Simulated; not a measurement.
**Relaxing phosphorus (simple cubic)**

Computed with DFT, RPBE, plane waves (420 eV) with PAW, scalar-relativistic. (PAW data from PBE, frozen cores regenerated.)

k-point mesh 12×12×12, Fermi-Dirac smearing 0.1 eV, no spin polarisation. Cell and atoms relax.

Starting structure:

```xyz
1
Lattice="2.5428 0.0000 0.0000 0.0000 2.5428 0.0000 0.0000 0.0000 2.5428" Properties=species:S:1:pos:R:3 pbc="T T T"
P     0.0000    0.0000    0.0000
```

Q: The pressure at the start is -8.1 GPa. By how much does the volume change?

A: From 16.44 to 14.82 Å³ per atom, -9.9 %. The final cell has a = 2.456 Å.

Q: How much energy does the relaxation gain?

A: 42.5 meV per atom.

Path of the relaxation (the plane waves are chosen anew near the end, which can shift the energy a little):

| step | E − E(final) (meV/atom) | V (Å³/atom) | P (GPa) | max force (eV/Å) |
| --- | --- | --- | --- | --- |
| 0 | 42.50 | 16.441 | -8.06 | 0.000 |
| 1 | 5.41 | 15.382 | -2.99 | 0.000 |
| 2 | -0.09 | 14.819 | 0.01 | 0.000 |
| 3 | 0.00 | 14.819 | -0.01 | 0.000 |

Run time: the RPBE relaxation behind this took 1.8 s of wall time on 2 threads of Arm Neoverse V2. The host was shared, and the program was a development build.
